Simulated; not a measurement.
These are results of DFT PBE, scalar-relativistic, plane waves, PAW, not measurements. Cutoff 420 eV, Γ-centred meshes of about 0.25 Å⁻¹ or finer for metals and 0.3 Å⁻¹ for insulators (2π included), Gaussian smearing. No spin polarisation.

These are static total energies at zero pressure.

Compare these two cells of BeCd4Te, each relaxed at this level.

A.

```cif
data_structure
_symmetry_space_group_name_H-M 'Cmmm'
_symmetry_Int_Tables_number 65
_cell_length_a 8.9685
_cell_length_b 9.1062
_cell_length_c 4.1353
_cell_angle_alpha 90.000
_cell_angle_beta 90.000
_cell_angle_gamma 90.000
_cell_volume 337.72
loop_
_atom_site_label
_atom_site_type_symbol
_atom_site_symmetry_multiplicity
_atom_site_Wyckoff_symbol
_atom_site_fract_x
_atom_site_fract_y
_atom_site_fract_z
_atom_site_occupancy
Be1 Be 2 c 0.50000 0.00000 0.50000 1
Cd1 Cd 4 h 0.76115 0.00000 0.50000 1
Cd2 Cd 4 i 0.50000 0.16961 0.00000 1
Te1 Te 2 a 0.00000 0.00000 0.00000 1
```

B.

```cif
data_structure
_symmetry_space_group_name_H-M 'P4/nmm:1'
_symmetry_Int_Tables_number 129
_cell_length_a 3.8746
_cell_length_b 3.8746
_cell_length_c 21.1736
_cell_angle_alpha 90.000
_cell_angle_beta 90.000
_cell_angle_gamma 90.000
_cell_volume 317.87
loop_
_atom_site_label
_atom_site_type_symbol
_atom_site_symmetry_multiplicity
_atom_site_Wyckoff_symbol
_atom_site_fract_x
_atom_site_fract_y
_atom_site_fract_z
_atom_site_occupancy
Be1 Be 2 a 0.50000 0.50000 0.00000 1
Cd1 Cd 2 c 0.50000 0.00000 0.24498 1
Cd2 Cd 2 c 0.50000 0.00000 0.39277 1
Cd3 Cd 2 c 0.00000 0.50000 0.30851 1
Cd4 Cd 2 c 0.00000 0.50000 0.45968 1
Te1 Te 2 c 0.50000 0.00000 0.92698 1
```

**Question.** Which form is favoured at zero pressure, and by what margin per atom?

**Answer.** B is lower, by 170 meV/atom. A has space group Cmmm (No. 65), 28.1 Å³/atom and no gap on its mesh; B has space group P4/nmm (No. 129), 26.5 Å³/atom and no gap. Counting Be or Cd atoms around Te (for each partner element, those within 1.25 times its shortest distance or 1.15 times the sum of covalent radii, where it is the nearest in units of that sum or under 1.3), A has Te 6 and B has Te 4. Both come from trial cells of a structure search.

Spin–orbit coupling, which can matter for Te, is left out. Cells relaxed within their symmetry can be saddle points.

Wall time of the runs, where recorded: PBE cell relaxation (2 runs, 6 to 12 atoms), 84 s to 5.1 min each on one thread; PBE phonon run, 11 min on 3 threads. They ran on Intel Xeon 6975P-C (Granite Rapids). Launch command of the longest: `dft run input.yaml --threads 3 --pin off --max-ram 7680MiB --backend cpu --events-out ev --progress --plain --runs-dir out`. This isn't a like-for-like benchmark. The hosts were shared with other jobs. The program was a development build.
